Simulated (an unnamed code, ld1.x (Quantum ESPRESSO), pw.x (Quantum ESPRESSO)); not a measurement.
## Al (Z = 13): does the TM potential hold in the solid?

aluminium (Al), norm-conserving Troullier–Martins (Kleinman–Bylander form), made with ld1.x (Quantum ESPRESSO) 7.5 (PBE, scalar-relativistic). Core [Ne], reference 3s2 3p1. Waves: 3p (bound): rc 2.85 bohr; 3s (bound): rc 2.30 bohr. Local part: the s channel. Core correction: none.

Atomic tests: cutoffs needed: 8 Ry and 25 Ry (the cutoffs (Ry, on a coarse ladder) from which the occupation-weighted sum of valence levels, in a spherical-Bessel basis at the reference potential, stays within 10 and 1 mRy of its value at 400 Ry); ghost test: no extra level below or beside the all-electron valence levels (p, s, d, f tested) (spherical-Bessel basis up to 400 Ry, 20 bohr box); largest excitation error: +34 meV (all-electron minus pseudo) for 3s0 3p3, out of 7 test configurations.

Crystal test: bcc Al in pw.x 7.5, no spin, 14³ k-points, Fermi–Dirac smearing 0.01 Ry, cutoffs 35/140 Ry. The lattice is a test structure that the element need not adopt, and mesh and smearing are coarse.

pw.x input:

```
&control
  calculation='scf', prefix='x', pseudo_dir='./', outdir='./tmp', tstress=.true., disk_io='low'
/
&system
  ibrav=0, nat=1, ntyp=1, ecutwfc=35, ecutrho=140, nbnd=8,
  occupations='smearing', smearing='fd', degauss=0.01
/
&electrons
  conv_thr=1e-09, mixing_beta=0.4, electron_maxstep=70
/
ATOMIC_SPECIES
Al 1.0 Al.UPF
CELL_PARAMETERS angstrom
  -1.61805716 1.61805716 1.61805716
  1.61805716 -1.61805716 1.61805716
  1.61805716 1.61805716 -1.61805716
ATOMIC_POSITIONS crystal
Al 0.0000 0.0000 0.0000
K_POINTS automatic
14 14 14 0 0 0
```

```bash
pw.x < Al.scf.in > Al.scf.out
```

Question: How does the run end?

Answer: It converges; the pressure is 6.78 GPa against 0.07 GPa from all-electron LAPW. The largest radius (2.85 bohr) exceeds half the bond length (2.65 bohr), so the spheres overlap, which is one possible source of error among others. This is a poor potential for the solid. The atomic tests give no hint of an error of this size, and its cause was not traced. The log shows:

```
Message from routine setup:
     using ibrav=0 with symmetry is DISCOURAGED, use correct ibrav instead
     lattice parameter (alat)  =       5.2961  a.u.
     unit-cell volume          =     114.3505 (a.u.)^3
     number of electrons       =         3.00
     number of Kohn-Sham states=            8
     kinetic-energy cutoff     =      35.0000  Ry
     charge density cutoff     =     140.0000  Ry
     scf convergence threshold =      1.0E-09
     Exchange-correlation= PBE
     number of k points=   104  Fermi-Dirac smearing, width (Ry)=  0.0100
     iteration #  1     ecut=    35.00 Ry     beta= 0.40
     total energy              =      -4.12511257 Ry
     estimated scf accuracy    <       0.00557332 Ry
     iteration #  2     ecut=    35.00 Ry     beta= 0.40
     total energy              =      -4.12498501 Ry
     estimated scf accuracy    <       0.00187505 Ry
     iteration #  3     ecut=    35.00 Ry     beta= 0.40
     total energy              =      -4.12501641 Ry
     estimated scf accuracy    <       0.00000163 Ry
     iteration #  4     ecut=    35.00 Ry     beta= 0.40
     total energy              =      -4.12501701 Ry
     estimated scf accuracy    <       0.00000073 Ry
     iteration #  5     ecut=    35.00 Ry     beta= 0.40
     the Fermi energy is     7.8832 ev
!    total energy              =      -4.12501702 Ry
     estimated scf accuracy    <          5.1E-10 Ry
     smearing contrib. (-TS)   =      -0.00162659 Ry
     The total energy is F=E-TS. E is the sum of the following terms:
     one-electron contribution =       2.81683115 Ry
     hartree contribution      =       0.00443890 Ry
     xc contribution           =      -1.58879442 Ry
     ewald contribution        =      -5.35586606 Ry
     convergence has been achieved in   5 iterations
          total   stress  (Ry/bohr**3)                   (kbar)     P=       67.78
```

Time and hardware: one of the runs behind this took 0.99 s (wall time) on one thread of Arm Neoverse V1. The machine was shared with other jobs.
